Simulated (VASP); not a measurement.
Here is a VASP 6.6.1 calculation.

The input INCAR:

```
SYSTEM = Na2S
PREC = Accurate ; ENCUT = 520
EDIFF = 1E-6 ; ISMEAR = -1
SIGMA = 0.05 ; LREAL = .False.
LASPH = .True. ; NELM = 100
ALGO = Fast ; ISIF = 2
LWAVE = .False. ; LCHARG = .True.
GGA = PE ; LELF = .True.
LVHAR = .True. ; NBANDS = 52
```

The input KPOINTS:

```
regular mesh
0
Gamma
  2 2 3
  0 0 0
```

Contents of POSCAR:

```
Na2S
1.0
   -3.2872570000      6.4277510000      3.2463220000
    3.2436440000     -3.3933350000      6.8079510000
    3.2505560000      3.2364700000     -0.0818890000
S Na
4 8
Direct
    0.9958897130      0.0037597860      0.0065958018
    1.0028114204      0.5082965963      0.5126463462
    0.4940068093      0.7313825777      0.7844878329
    0.5001198865      0.2476363345      0.2600132060
    0.1356599387      0.1904567364      0.4458348765
    0.0989870006      0.7071934960      0.9571291097
    0.6152216338      0.9375459297      0.1939121777
    0.6133058153      0.4293791187      0.7111109092
    0.3676773122      0.5656187653      0.3430471291
    0.3713859026      0.0573182132      0.8361661911
    0.8579212056      0.3114083910      0.0856470492
    0.8788320094      0.8140404640      0.5549863494
```

Potentials or basis: VASP PAW PBE potentials, release 64 (S, Na_pv).

Launch:

```bash
$ cat potpaw_PBE.64/S/POTCAR potpaw_PBE.64/Na_pv/POTCAR > POTCAR
$ mpirun -np 1 vasp_std > vasp.out
```

(1) Estimate the band gap on the k mesh.

(2) Estimate the pressure.

(3) What does it give for the largest force?

## Answers

(1) 2.23 eV, indirect (least direct gap 2.25 eV).

(2) 0.1 GPa.

(3) 0.633 eV/Å.

Caveat: the k mesh is coarse (spacing up to 0.47 Å⁻¹), so the values aren't converged; an odd mesh through Γ misses points on the zone boundary, where band edges often lie.

Run time: the PBE single point behind this (12 atoms in its input) took 1.9 min on one MPI rank of Intel Xeon 6975P-C (Granite Rapids). The host was shared with other jobs, which can slow a run.
